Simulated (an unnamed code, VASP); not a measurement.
**Li2H in VASP and in the unnamed code**

```
Li H
1.0
     3.12063    0.00000    0.00000
    -1.56032    2.70255    0.00000
     0.00000    0.00000    3.36945
Li H
2 1
Cartesian
  0.0000 1.8017 1.6847
  1.5603 0.9008 1.6847
  0.0000 0.0000 0.0000
```

Alike in both runs: task relaxation of cell and atoms; functional PBE; k mesh 6 × 6 × 6; occupations gaussian, width 0.1 eV; no spin polarisation.

|  | VASP | unnamed code |
| --- | --- | --- |
| version | VASP 6.6.1 | unnamed code |
| potentials or method | VASP PAW PBE potentials, release 64 (Li_sv, H) | scalar-relativistic, plane waves, PAW |
| plane-wave cutoff (eV) | 600 | 420 |
| valence electrons in the cell | 7 | 7 |

VASP gave:

* gap on the k mesh at the Fermi level, each at its own relaxed structure (eV): none
* relaxed volume (Å³/atom): 11.58
* relaxed cell length with the largest relative difference (Å): 3.915
* energy change over the relaxation (meV/atom): -591

Estimate the unnamed code's values.

gap on the k mesh at the Fermi level, each at its own relaxed structure (eV): none; relaxed volume (Å³/atom): 13.01; relaxed cell length with the largest relative difference (Å): 4.122; energy change over the relaxation (meV/atom): -635.

A gap of «none» marks a metal or a gap that the smearing closes. One of these differences is far larger than is usual between the two programs; its cause wasn't traced.

Caveats: the k mesh is coarse (spacing up to 0.39 Å⁻¹), so the values aren't converged; the cutoff is under 1.25 times the usual one of these potentials, so pressure, stress and relaxed cells hold a basis-set (Pulay) error (VASP); the volume moved by over 15 % (VASP).

Cost of the runs:

|  | VASP | unnamed code |
| --- | --- | --- |
| wall time | not given | 7.3 s |
| run on | 1 core | 1 thread |
| processor | Intel Xeon Platinum 8259CL (Skylake/Cascade Lake) | AMD EPYC 7B13 (Zen 3) |
| launch command | `mpirun -np 1 vasp_std > vasp.out` | `dft run input.yaml --threads 1 --pin off --max-ram 2560MiB --backend cpu --events-out ev --progress --plain --runs-dir out` |

Each run was timed once on a shared host, so it is rough. The unnamed code's time covers its whole relaxation, of 12 steps. The unnamed code was a development build.
